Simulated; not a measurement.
## PtSb2 in the CdI2-type structure

Level of theory: DFT, PBE, scalar-relativistic, no spin polarisation; plane waves to 420 eV with PAW datasets, Γ-centred 10×10×6 mesh, 0.05 eV Gaussian smearing. The datasets are the program's generated set soft_2.

```
Pt Sb
1.0
     4.05999    0.00000    0.00000
    -2.02999    3.51605    0.00000
     0.00000    0.00000    5.22591
Pt Sb
1 2
Direct
  0.00000 0.00000 0.00000
  0.33333 0.66667 0.25841
  0.66667 0.33333 0.74159
```

This is a trial structure; measured cells of the compound in the Crystallography Open Database are in space group Pa-3.

The geometry was relaxed with PBE and stays fixed; the gap of the first row includes a band path, the others are on their meshes. A negative pressure means that the level wants a smaller cell.

| level | k-mesh | gap (eV) | P (GPa) | rough cost (core-min) |
| --- | --- | --- | --- | --- |
| PBE | 10×10×6 | metal | 0.0 | – |

(1) Give the gap and the pressure for PBE with spin–orbit coupling (10×10×6).

(2) Give the gap and the pressure for HSE06 (6×6×4).

(3) And under PBEsol (10×10×6): gap, pressure?

(4) What do the gap and the pressure become under r²SCAN (10×10×6, 500 eV)?

(5) Give the gap and the pressure for LDA (10×10×6).

Answers:

(1) Gap zero (metallic), pressure -0.1 GPa; cost of the order of 80 core-seconds.

(2) Gap zero (metallic), pressure -3.6 GPa; cost of the order of 90 core-seconds.

(3) Gap zero (metallic), pressure -4.1 GPa; cost about 9 core-seconds.

(4) Gap zero (metallic), pressure -2.3 GPa; cost of the order of 26 core-seconds.

(5) Gap zero (metallic), pressure -6.1 GPa; cost about 9 core-seconds.

**Reading the ladder.**

The pressures rise from LDA over PBEsol to PBE. The gradient terms favour an uneven density and so weaken the binding; PBEsol's are smaller than PBE's, and LDA has none.

The hybrid's mesh is coarser. The hybrid's pressure is less tightly converged. Pressures are a third of the stress tensor's trace; costs are rough, on shared cores (Arm Neoverse V2).
